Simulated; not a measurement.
**Step by step: ZnSe, relaxation of cell and atoms**

The calculation used DFT, PBE, PAW with the program's default frozen-core files, scalar-relativistic.

Command: `dft run input.yaml --threads 1 --pin off --max-ram 3072MiB --backend cpu --events-out ev --progress --plain --runs-dir out` The run took 73 s on 1 thread of Arm Neoverse V1 (shared host).

```yaml
crystal:
  lattice:
    - [4.077115926, 0.0, 0.0]
    - [-2.038557963, 3.5308859661, 0.0]
    - [0.0, 0.0, 6.6456989594]
  atoms:
    - { symbol: Zn, position: [0.3333333333, 0.6666666667, 0.0] }
    - { symbol: Zn, position: [0.6666666667, 0.3333333333, 0.5] }
    - { symbol: Se, position: [0.3333333333, 0.6666666667, 0.376] }
    - { symbol: Se, position: [0.6666666667, 0.3333333333, 0.876] }
kpoints:
  mp_grid: { grid: [12, 12, 6] }
scf:
  occupations: { method: fermi_dirac, width: 0.05 }
hamiltonian:
  xc: pbe
  pseudopotentials: { kind: paw }
output:
  forces: true
  stress: true
relax:
  f_tol: 0.005
  max_steps: 80
  cell: {}
```

The cell is built from the wurtzite type as a first guess.

The cutoff is 420 eV; energies and pressures of the walk include the program's estimate of the Pulay term.

Each frame lists the cell vectors (Å), then Cartesian positions (Å) and forces (eV/Å). Free energies count from the first step, -17579.0517 eV.

The walk took 4 evaluations in all; steps that aren't listed are left out.

Step 1: E = 0.0 meV, P = -0.77 GPa

```
cell 4.0771 0.0000 0.0000 -2.0386 3.5309 0.0000 0.0000 0.0000 6.6457
Zn    0.0000    2.3539    0.0000     0.000   0.000   0.016
Zn    2.0386    1.1770    3.3228     0.000   0.000   0.016
Se    0.0000    2.3539    2.4988     0.000   0.000  -0.016
Se    2.0386    1.1770    5.8216     0.000   0.000  -0.016
```

Step 2: E = -4.4 meV, P = -0.16 GPa

```
cell 4.0518 0.0000 0.0000 -2.0259 3.5089 0.0000 0.0000 0.0000 6.6525
Zn    0.0000    2.3393    0.0054     0.000   0.000   0.002
Zn    2.0259    1.1696    3.3316     0.000   0.000   0.002
Se    0.0000    2.3393    2.4959     0.000   0.000  -0.002
Se    2.0259    1.1696    5.8222     0.000   0.000  -0.002
```

Task: How does the relaxation end?

Result: It converges, with a = 4.047 Å, b = 4.047 Å, c = 6.646 Å, α = 90.00°, β = 90.00°, γ = 120.00° (conventional cell, space group P6_3mc). The last solve (on a basis chosen afresh for the final cell, so its energy is not quite comparable) gives E = -4.2 meV, P = 0.01 GPa:
```
cell 4.0475 0.0000 0.0000 -2.0237 3.5052 0.0000 0.0000 0.0000 6.6465
Zn    0.0000    2.3368    0.0057     0.000   0.000   0.000
Zn    2.0237    1.1684    3.3289     0.000   0.000   0.000
Se    0.0000    2.3368    2.4934     0.000   0.000   0.000
Se    2.0237    1.1684    5.8166     0.000   0.000   0.000
```
